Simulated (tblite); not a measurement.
**GFN2-xTB (tblite) on InGaN2: a test of settings**

Which settings matter? One reference run, then one change at a time; some changes are unwise on purpose.

Method: GFN2-xTB (tblite), atoms fixed, no spin polarisation, in tblite 0.8.0.

### Step 1. The system as given

It takes space group R3m (No. 160, trigonal). The conventional cell has a = 3.354 Å, b = 3.354 Å, c = 16.571 Å, α = 90.00°, β = 90.00°, γ = 120.00°. Ga (site symmetry 3m) is surrounded by 4 N at 1.92 to 2.03 Å. In (site symmetry 3m) is surrounded by 4 N at 2.11 to 2.17 Å. N (site symmetry 3m) is surrounded by 3 Ga at 2.03 Å and 1 In at 2.17 Å. N (site symmetry 3m) is surrounded by 1 Ga at 1.92 Å and 3 In at 2.11 Å.

Coordinates:

```
Ga In N
1.0
     1.67714    0.96830    5.52353
    -1.67714    0.96830    5.52353
     0.00000   -1.93660    5.52353
Ga In N
1 1 2
Direct
  0.99897 0.99897 0.99897
  0.49947 0.49947 0.49947
  0.36841 0.36841 0.36841
  0.88315 0.88315 0.88315
```

The structure type (ordered alloy on zincblende lattice) is imposed and need not be the compound's stable one.

### Step 2. The reference run

run.py

```python
import json
from ase import Atoms
from ase.build import make_supercell
from ase.units import Bohr, GPa, Hartree
from tblite.interface import Calculator

atoms = Atoms(['Ga', 'In', 'N', 'N'],
              cell=[[1.67714313, 0.96829904, 5.5235297], [-1.67714313, 0.96829904, 5.5235297], [0.0, -1.93659807, 5.5235297]],
              scaled_positions=[[0.998967631, -0.001032369, -0.001032369], [0.499471809, 0.499471809, 0.499471809], [0.368412377, 0.368412377, 0.368412377], [0.883148183, 0.883148183, 0.883148183]],
              pbc=True)
cluster = make_supercell(atoms, [[0, 3, -3], [3, -3, 0], [-1, -1, -1]])
calc = Calculator('GFN2-xTB', cluster.numbers, cluster.positions / Bohr, lattice=cluster.cell[:] / Bohr, periodic=cluster.pbc)
calc.set('temperature', 0.02 / Hartree)
calc.set('max-iter', 150)
res = calc.singlepoint()
levels = res.get('orbital-energies') * Hartree
nv = round(res.get('orbital-occupations').sum() / 2)
cells = len(cluster) // len(atoms)
out = {'energy_per_cell': res.get('energy') * Hartree / cells, 'homo': levels[nv - 1], 'lumo': levels[nv],
       'stress': (-res.get('virial') * Hartree / cluster.get_volume() / GPa).tolist(), 'charges': res.get('charges')[:len(atoms)].tolist(), 'electrons': 2 * nv / cells}
json.dump(out, open('results.json', 'w'))
for key, value in out.items():
    print(key, value)
```

Command:

```console
python run.py
```

Standard output:

```text
------------------------------------------------------------
  cycle        total energy    energy error   density error
------------------------------------------------------------
      1     -208.5603978231  -2.0929028E+02   3.8064867E-01
      2     -208.4384315341   1.2196629E-01   4.4488923E-01
      3     -225.0339849881  -1.6595553E+01   1.1536938E-01
      4     -225.4357954763  -4.0181049E-01   1.5597504E-01
      5     -225.4281837745   7.6117017E-03   1.5748436E-01
      6     -225.2461566169   1.8202716E-01   1.0504446E-01
      7     -225.9079982075  -6.6184159E-01   1.0175981E-01
      8     -225.5723013100   3.3569690E-01   1.5520889E-01
      9     -225.5124766363   5.9824674E-02   4.8632472E-02
     10     -225.5872874635  -7.4810827E-02   3.5168368E-02
     11     -225.8751474130  -2.8785995E-01   2.1314780E-02
     12     -225.9407295000  -6.5582087E-02   5.7542003E-03
     13     -225.9408337875  -1.0428752E-04   4.0355947E-03
     14     -225.9411104558  -2.7666832E-04   7.8971261E-04
     15     -225.9411266217  -1.6165909E-05   5.4018319E-04
     16     -225.9411339864  -7.3646931E-06   4.9534008E-04
     17     -225.9411372488  -3.2623446E-06   2.5981703E-04
     18     -225.9411382285  -9.7970110E-07   7.3267607E-05
     19     -225.9411384628  -2.3433839E-07   3.9263056E-05
     20     -225.9411385251  -6.2236609E-08   3.5948979E-05
     21     -225.9411384521   7.2987689E-08   4.0555949E-05
     22     -225.9411385241  -7.2052075E-08   3.7861797E-05
     23     -225.9411386214  -9.7284470E-08   2.4612021E-05
     24     -225.9411386222  -8.0655127E-10   2.0274469E-05
     25     -225.9411386225  -2.4448354E-10   2.1816412E-05
     26     -225.9411386211   1.3353372E-09   1.8498623E-05
------------------------------------------------------------

 total:                                  24.603 sec
energy_per_cell -227.7100571038602
homo -11.344471501901694
lumo -10.467305657106838
stress [[-7.2302046341493025, -1.8964303924012818e-05, 5.809579718686972e-07], [-1.8964303923766105e-05, -7.230226469102576, -3.2414023824261645e-07], [5.80957972255297e-07, -3.241402381760506e-07, -7.948016250656126]]
charges [0.25813276597128676, 0.4183771542990433, -0.3394576978047481, -0.3370363742298572]
electrons 16.0
```

Run time: 26 s. Hardware: 1 thread of Arm Neoverse N1, shared host; peak memory 0.16 GiB.

Gap 0.88 eV; pressure -7.5 GPa. The 108 atoms of the cluster fold only a few k-points onto the zone centre, so gap and energy may not be converged in the cluster's size.

### Step 3. Change: temperature = 0.1

Changes to run.py since step 2:

```diff
@@ -12,3 +12,3 @@
 calc = Calculator('GFN2-xTB', cluster.numbers, cluster.positions / Bohr, lattice=cluster.cell[:] / Bohr, periodic=cluster.pbc)
-calc.set('temperature', 0.02 / Hartree)
+calc.set('temperature', 0.1 / Hartree)
 calc.set('max-iter', 150)
```

Command:

```console
python run.py
```

Standard output:

```text
------------------------------------------------------------
  cycle        total energy    energy error   density error
------------------------------------------------------------
      1     -208.5603978897  -2.0929029E+02   3.8064867E-01
      2     -208.4333905182   1.2700737E-01   4.4579399E-01
      3     -225.0459050763  -1.6612515E+01   1.1528910E-01
      4     -225.4220598766  -3.7615480E-01   1.5681948E-01
      5     -225.4155432479   6.5166288E-03   1.5803280E-01
      6     -225.2229388678   1.9260438E-01   1.0508359E-01
      7     -225.9190507343  -6.9611187E-01   1.0183170E-01
      8     -225.5585707892   3.6047995E-01   1.5654826E-01
      9     -225.5128261364   4.5744653E-02   4.8901490E-02
     10     -225.5857850388  -7.2958902E-02   3.5286103E-02
     11     -225.8763083508  -2.9052331E-01   2.1274027E-02
     12     -225.9411347496  -6.4826399E-02   5.6604696E-03
     13     -225.9413379952  -2.0324560E-04   3.0030914E-03
     14     -225.9415204214  -1.8242614E-04   7.5466568E-04
     15     -225.9415350308  -1.4609491E-05   5.2392657E-04
     16     -225.9415420107  -6.9798902E-06   4.8106386E-04
     17     -225.9415451665  -3.1557379E-06   2.6570681E-04
     18     -225.9415461045  -9.3800898E-07   7.8907044E-05
     19     -225.9415463448  -2.4035901E-07   3.8027375E-05
     20     -225.9415464045  -5.9666064E-08   3.4712356E-05
     21     -225.9415463335   7.0999761E-08   3.8875508E-05
     22     -225.9415464573  -1.2378206E-07   3.3571832E-05
     23     -225.9415464852  -2.7908527E-08   2.4669287E-05
     24     -225.9415464868  -1.6495108E-09   1.8939661E-05
------------------------------------------------------------

 total:                                  23.704 sec
energy_per_cell -227.7104681628189
homo -11.346677767758989
lumo -10.467479459077833
stress [[-7.214247619943638, -1.9089954707023252e-05, 6.256414672560973e-07], [-1.9089954707368815e-05, -7.214269603574214, -3.5099465017692896e-07], [6.256414671181164e-07, -3.509946503680533e-07, -7.918554347440156]]
charges [0.2581240240296786, 0.4183851278840056, -0.33965126848615235, -0.3368601497913366]
electrons 16.0
```

Wall time 25 s (1 thread of Arm Neoverse N1, shared host); peak memory 0.16 GiB.

Against the reference run the gap moves by 0.00 eV and the energy by -0.1 meV/atom.

### Step 4. Change: temperature = 0.001

Changes to run.py since step 3:

```diff
@@ -12,3 +12,3 @@
 calc = Calculator('GFN2-xTB', cluster.numbers, cluster.positions / Bohr, lattice=cluster.cell[:] / Bohr, periodic=cluster.pbc)
-calc.set('temperature', 0.1 / Hartree)
+calc.set('temperature', 0.001 / Hartree)
 calc.set('max-iter', 150)
```

Command:

```console
python run.py
```

Standard output:

```text
------------------------------------------------------------
  cycle        total energy    energy error   density error
------------------------------------------------------------
      1     -208.5603978231  -2.0929028E+02   3.8064867E-01
      2     -208.4384315470   1.2196628E-01   4.4488923E-01
      3     -225.0339849674  -1.6595553E+01   1.1536938E-01
      4     -225.4357954907  -4.0181052E-01   1.5597504E-01
      5     -225.4281837837   7.6117069E-03   1.5748436E-01
      6     -225.2461566176   1.8202717E-01   1.0504446E-01
      7     -225.9079981889  -6.6184157E-01   1.0175981E-01
      8     -225.5723013259   3.3569686E-01   1.5520889E-01
      9     -225.5124766567   5.9824669E-02   4.8632471E-02
     10     -225.5872874924  -7.4810836E-02   3.5168367E-02
     11     -225.8751474249  -2.8785993E-01   2.1314778E-02
     12     -225.9407295002  -6.5582075E-02   5.7541992E-03
     13     -225.9408337878  -1.0428759E-04   4.0355939E-03
     14     -225.9411104559  -2.7666807E-04   7.8971238E-04
     15     -225.9411266217  -1.6165893E-05   5.4018301E-04
     16     -225.9411339864  -7.3646833E-06   4.9534003E-04
     17     -225.9411372488  -3.2623425E-06   2.5981704E-04
     18     -225.9411382285  -9.7970104E-07   7.3267607E-05
     19     -225.9411384628  -2.3433839E-07   3.9263053E-05
     20     -225.9411385250  -6.2236836E-08   3.5948976E-05
     21     -225.9411384521   7.2987660E-08   4.0555947E-05
     22     -225.9411385241  -7.2051847E-08   3.7861794E-05
     23     -225.9411386214  -9.7284556E-08   2.4612021E-05
     24     -225.9411386222  -8.0649443E-10   2.0274473E-05
     25     -225.9411386224  -2.4442670E-10   2.1816416E-05
     26     -225.9411386211   1.3353088E-09   1.8498626E-05
------------------------------------------------------------

 total:                                  24.159 sec
energy_per_cell -227.71005710385887
homo -11.344471501864165
lumo -10.467305657098667
stress [[-7.230204634389147, -1.8964304183346514e-05, 5.80958202904492e-07], [-1.896430418330498e-05, -7.230226469343611, -3.2414063792216707e-07], [5.809582030325227e-07, -3.241406381002897e-07, -7.94801625109543]]
charges [0.2581327659876232, 0.41837715429780686, -0.33945769780679935, -0.3370363742389231]
electrons 16.0
```

It took 25 s on 1 thread of Arm Neoverse N1, shared host; peak memory 0.16 GiB.

Against the reference run the gap moves by 0.00 eV and the energy by 0.0 meV/atom.

### Step 5. Change: temperature = 0.3

Changes to run.py since step 4:

```diff
@@ -12,3 +12,3 @@
 calc = Calculator('GFN2-xTB', cluster.numbers, cluster.positions / Bohr, lattice=cluster.cell[:] / Bohr, periodic=cluster.pbc)
-calc.set('temperature', 0.001 / Hartree)
+calc.set('temperature', 0.3 / Hartree)
 calc.set('max-iter', 150)
```

Command:

```console
python run.py
```

Standard output:

```text
------------------------------------------------------------
  cycle        total energy    energy error   density error
------------------------------------------------------------
      1     -208.5770076291  -2.0930689E+02   3.8047012E-01
      2     -208.4206552230   1.5635241E-01   4.5252136E-01
      3     -225.1647466759  -1.6744091E+01   1.1451879E-01
      4     -225.2787271145  -1.1398044E-01   1.7029604E-01
      5     -225.2620794305   1.6647684E-02   1.7312247E-01
      6     -225.0446484792   2.1743095E-01   1.1025716E-01
      7     -225.9469147257  -9.0226625E-01   1.0435615E-01
      8     -225.5272228127   4.1969191E-01   1.7168576E-01
      9     -225.6336480693  -1.0642526E-01   7.3300995E-02
     10     -225.6074351883   2.6212881E-02   3.9743664E-02
     11     -225.8762765613  -2.6884137E-01   2.2915395E-02
     12     -225.9351138928  -5.8837331E-02   1.5476293E-02
     13     -225.9730542660  -3.7940373E-02   4.2370150E-03
     14     -225.9729509847   1.0328124E-04   3.3808010E-03
     15     -225.9732801281  -3.2914336E-04   1.0430082E-03
     16     -225.9733424963  -6.2368168E-05   5.6223366E-04
     17     -225.9733509428  -8.4465404E-06   4.6201212E-04
     18     -225.9733568209  -5.8781245E-06   3.2285608E-04
     19     -225.9733570541  -2.3315857E-07   1.6833188E-04
     20     -225.9733585442  -1.4900837E-06   7.1674332E-05
     21     -225.9733585679  -2.3779137E-08   6.9345436E-05
     22     -225.9733585117   5.6237639E-08   7.2739436E-05
     23     -225.9733584386   7.3071561E-08   7.4123795E-05
     24     -225.9733586681  -2.2951446E-07   5.5325566E-05
     25     -225.9733586943  -2.6169062E-08   5.1568391E-05
     26     -225.9733586842   1.0092378E-08   5.6373990E-05
     27     -225.9733587008  -1.6578753E-08   5.2387586E-05
     28     -225.9733587226  -2.1760343E-08   4.4651002E-05
     29     -225.9733587166   5.9810930E-09   3.8289939E-05
     30     -225.9733587483  -3.1669998E-08   2.9642826E-05
     31     -225.9733587376   1.0612638E-08   2.5032427E-05
     32     -225.9733587887  -5.1016173E-08   8.5409402E-06
------------------------------------------------------------

 total:                                  25.882 sec
energy_per_cell -227.74252952670201
homo -11.376097035353345
lumo -10.469716773558108
stress [[-6.795292996869946, -1.65771159411367e-05, -1.967357139771858e-06], [-1.6577115940577147e-05, -6.795312021438356, 1.1686003586707785e-06], [-1.9673571396550153e-06, 1.1686003586736933e-06, -7.335840706726536]]
charges [0.25825363252008743, 0.41883348832941947, -0.34188131882614026, -0.3352133597592726]
electrons 16.0
```

Wall time 27 s (1 thread of Arm Neoverse N1, shared host); peak memory 0.16 GiB.

Against the reference run the gap moves by +0.03 eV and the energy by -8.1 meV/atom. At a high electronic temperature the free energy holds a large −TS term.

### Step 6. Change: max-iter = 2

Changes to run.py since step 5:

```diff
@@ -12,4 +12,4 @@
 calc = Calculator('GFN2-xTB', cluster.numbers, cluster.positions / Bohr, lattice=cluster.cell[:] / Bohr, periodic=cluster.pbc)
-calc.set('temperature', 0.3 / Hartree)
-calc.set('max-iter', 150)
+calc.set('temperature', 0.02 / Hartree)
+calc.set('max-iter', 2)
 res = calc.singlepoint()
```

Command:

```console
python run.py
```

Standard output:

```text
[... start of the log left out ...]
------------------------------------------------------------
  cycle        total energy    energy error   density error
------------------------------------------------------------
      1     -208.5603978231  -2.0929028E+02   3.8064867E-01
      2     -208.4384315341   1.2196629E-01   4.4488923E-01
------------------------------------------------------------

 total:                                  17.701 sec
tblite.exceptions.TBLiteRuntimeError: SCF not converged in 2 cycles
```

Wall time 19 s (1 thread of Arm Neoverse N1, shared host); peak memory 0.16 GiB.

The run did not converge.

### Step 7. Change: cluster = 1x1x1

Changes to run.py since step 6:

```diff
@@ -10,6 +10,6 @@
               pbc=True)
-cluster = make_supercell(atoms, [[0, 3, -3], [3, -3, 0], [-1, -1, -1]])
+cluster = make_supercell(atoms, [[0, 1, -1], [1, -1, 0], [-1, -1, -1]])
 calc = Calculator('GFN2-xTB', cluster.numbers, cluster.positions / Bohr, lattice=cluster.cell[:] / Bohr, periodic=cluster.pbc)
 calc.set('temperature', 0.02 / Hartree)
-calc.set('max-iter', 2)
+calc.set('max-iter', 150)
 res = calc.singlepoint()
```

Command:

```console
python run.py
```

Standard output:

```text
[... start of the log left out ...]
    123     -20.93363789413   1.0953440E+00   3.9423882E-01
    124     -22.32956446180  -1.3959266E+00   4.1857287E-01
    125     -20.93983826913   1.3897262E+00   4.0609243E-01
    126     -22.44692637321  -1.5070881E+00   4.1591145E-01
    127     -21.06069029901   1.3862361E+00   4.0566525E-01
    128     -22.42959491392  -1.3689046E+00   4.1098231E-01
    129     -20.49789917559   1.9316957E+00   4.0526127E-01
    130     -21.21978920820  -7.2189003E-01   3.9364958E-01
    131     -20.40016984733   8.1961936E-01   3.9309269E-01
    132     -20.38680087823   1.3368969E-02   3.9073681E-01
    133     -20.34581856658   4.0982312E-02   3.9051487E-01
    134     -20.33561728420   1.0201282E-02   3.8508616E-01
    135     -20.30815909209   2.7458192E-02   3.8836493E-01
    136     -20.48548142794  -1.7732234E-01   3.9072818E-01
    137     -20.49998539420  -1.4503966E-02   3.9043334E-01
    138     -22.33681074074  -1.8368253E+00   3.9655091E-01
    139     -22.22548492169   1.1132582E-01   4.1510650E-01
    140     -21.83665230608   3.8883262E-01   4.4610130E-01
    141     -21.81919615710   1.7456149E-02   4.4605827E-01
    142     -21.95301854863  -1.3382239E-01   4.4829997E-01
    143     -21.96381548220  -1.0796934E-02   4.4824480E-01
    144     -22.05714973081  -9.3334249E-02   4.2803910E-01
    145     -22.08710133096  -2.9951600E-02   4.0267750E-01
    146     -22.08955122718  -2.4498962E-03   3.9654708E-01
    147     -22.07410183485   1.5449392E-02   3.5441390E-01
    148     -21.88992255949   1.8417928E-01   3.3684698E-01
    149     -22.13684425476  -2.4692170E-01   3.5692164E-01
    150     -22.03395073149   1.0289352E-01   4.0156437E-01
------------------------------------------------------------

 total:                                   2.634 sec
tblite.exceptions.TBLiteRuntimeError: SCF not converged in 150 cycles
```

It took 3.6 s on 1 thread of Arm Neoverse N1, shared host; peak memory 0.091 GiB.

The run did not converge.

### Step 8. Results

| change | ends | gap (eV) | energy (meV/atom) | pressure (GPa) | time |
| --- | --- | --- | --- | --- | --- |
| none | converged | 0.88 | 0 | -7.5 | 26 s |
| temperature = 0.1 | converged | 0.00 | -0.1 | 0.0 | 25 s |
| temperature = 0.001 | converged | 0.00 | 0.0 | 0.0 | 25 s |
| temperature = 0.3 | converged | +0.03 | -8.1 | +0.5 | 27 s |
| max-iter = 2 | not converged | – | – | – | 19 s |
| cluster = 1x1x1 | not converged | – | – | – | 3.6 s |

The first row holds values, the others changes from it. Keys are the program's: temperature in eV (tblite) or K (CP2K), cutoffs in Ry, CUTOFP in Å. Among the numerical settings, temperature = 0.3 moves the energy most (-8.1 meV/atom). 2 of the 5 changes gave no result. The changed runs test settings; they are no properties of the crystal.
